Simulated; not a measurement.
RuN, one cell by several methods

```xyz
2
Lattice="0.0000 2.1526 2.1526 2.1526 0.0000 2.1526 2.1526 2.1526 0.0000" Properties=species:S:1:pos:R:3 pbc="T T T"
Ru    0.0000    0.0000    0.0000
N     2.1526    2.1526    2.1526
```

Atom numbers follow the list: Ru1, N2.

The structure comes from a relaxation in the same program, started in the rocksalt type, and has space group Fm-3m. Whether it is a known phase or the ground state wasn't checked.

Spin polarisation is left out, and whether a magnetic state lies lower isn't shown here.

Methods: DFT, r2SCAN, PAW with the program's default frozen-core files, scalar-relativistic; DFT, r2SCAN, all-electron LAPW, scalar-relativistic.

For PAW: a Γ-centred 14×14×14 k mesh, Fermi–Dirac smearing of 0.08 eV, cutoff 500 eV, no spin polarisation; the PAW files were made with PBE, and the program remakes their frozen cores for this functional. LAPW targets a basis error of 0.5 meV/atom. The runs share mesh, smearing and spin set-up. Plane-wave (PAW) pressures include the program's estimate of the Pulay term.

Stress and pressure are positive in compression.

Levels count from the Fermi level.

```
                      quantity     PAW    LAPW
                pressure (GPa)   -3.84   -3.99
highest filled level at U (eV)  -0.526  -0.525
  lowest empty level at U (eV)   0.174   0.173
highest filled level at L (eV)  -0.815  -0.812
  lowest empty level at L (eV)   0.429   0.431
highest filled level at K (eV)  -0.526  -0.525
  lowest empty level at K (eV)   0.174   0.173
```

PAW's pressure differs from the LAPW value by +0.15 GPa.

Timing: of two timed runs behind this (inputs of 2 atoms), the shorter took 11 s of wall time and the longer 53 s, on one thread (processor not recorded). The program was a development build.
